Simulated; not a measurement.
Computed with DFT PBE, scalar-relativistic, plane waves, PAW, and for the lanthanide a 4f-in-core norm-conserving potential. Settings: cutoff 690 eV, Γ-centred meshes spaced at most about 0.3 Å⁻¹, and about 0.25 Å⁻¹ or finer for metals (2π included), Gaussian smearing. No spin polarisation in the final relaxations.

These are static total energies at zero pressure. All come from trial cells, and lower structures may exist.

Question: Order these relaxed structures of TmCdBr by energy, lowest first, with the energy over the lowest of them.
A. Space group P4/mmm (No. 123), tetragonal, a = 4.415 Å, c = 5.491 Å. Tm has 2 Br at 2.75 Å and 4 Cd at 3.12 Å; Cd is surrounded by 4 Tm at 3.12 Å; around Br lie 2 Tm at 2.75 Å.
B. Space group P-6m2 (No. 187), hexagonal, a = 4.961 Å, c = 3.823 Å. Tm has 3 Br at 2.86 Å, 6 Cd at 3.44 Å and 2 Tm at 3.82 Å; around Cd lie 6 Br at 3.44 Å, 6 Tm at 3.44 Å and 2 Cd at 3.82 Å; around Br lie 3 Tm at 2.86 Å and 6 Cd at 3.44 Å.
C. Space group P6_3/mmc (No. 194), hexagonal, a = 5.427 Å, c = 6.519 Å. Around Tm lie 2 Tm at 3.26 Å, 6 Br at 3.53 Å and 6 Cd at 3.53 Å; Cd is surrounded by 5 Br at 3.13–3.26 Å and 6 Tm at 3.53 Å; around Br lie 5 Cd at 3.13–3.26 Å and 6 Tm at 3.53 Å.
D. Space group P4/nmm (No. 129), tetragonal, a = 4.965 Å, c = 7.084 Å. Around Tm lie 4 Cd at 3.17 Å, 4 Br at 3.25 Å and 4 Tm at 3.51 Å; Cd is surrounded by 1 Br at 3.02 Å, 4 Tm at 3.17 Å and 4 Br at 3.51 Å; around Br lie 1 Cd at 3.02 Å, 4 Tm at 3.25 Å and 4 Cd at 3.51 Å.

Answer: A (0 meV/atom), B (31 meV/atom), D (150 meV/atom), C (400 meV/atom). Forms: A P4/mmm; B P-6m2; D P4/nmm; C P6_3/mmc. Counting Br atoms around Cd and Tm (those within 1.25 times the shortest such distance or 1.15 times the sum of covalent radii, 1.27 where that leaves under three; a plus sign parts nearer from farther groups; the shortest distance is added where it exceeds 1.18 times the sum of covalent radii): A has Tm 2, Cd 8 from 4.2 Å; B has Tm 3, Cd 6 from 3.4 Å; D has Tm 4, Cd 1+4; C has Tm 6, Cd 5 from 3.1 Å.

Cells relaxed within their symmetry can be saddle points. Some candidate types were left out of the draw beforehand, so a known form may be missing.

The lanthanide is trivalent by construction, without f bands, f moments or other valences.

Run times: 4 of the runs behind this (PBE cell relaxation; inputs of 3 to 6 atoms) needed 68 s to 7.3 min of wall time each, on one thread of Arm Neoverse V2. Launch command: `dft run input.yaml --threads 1 --pin off --max-ram 2560MiB --backend cpu --events-out ev --progress --plain --runs-dir out`. The hosts were shared, so the times are rough. The program was a development build.
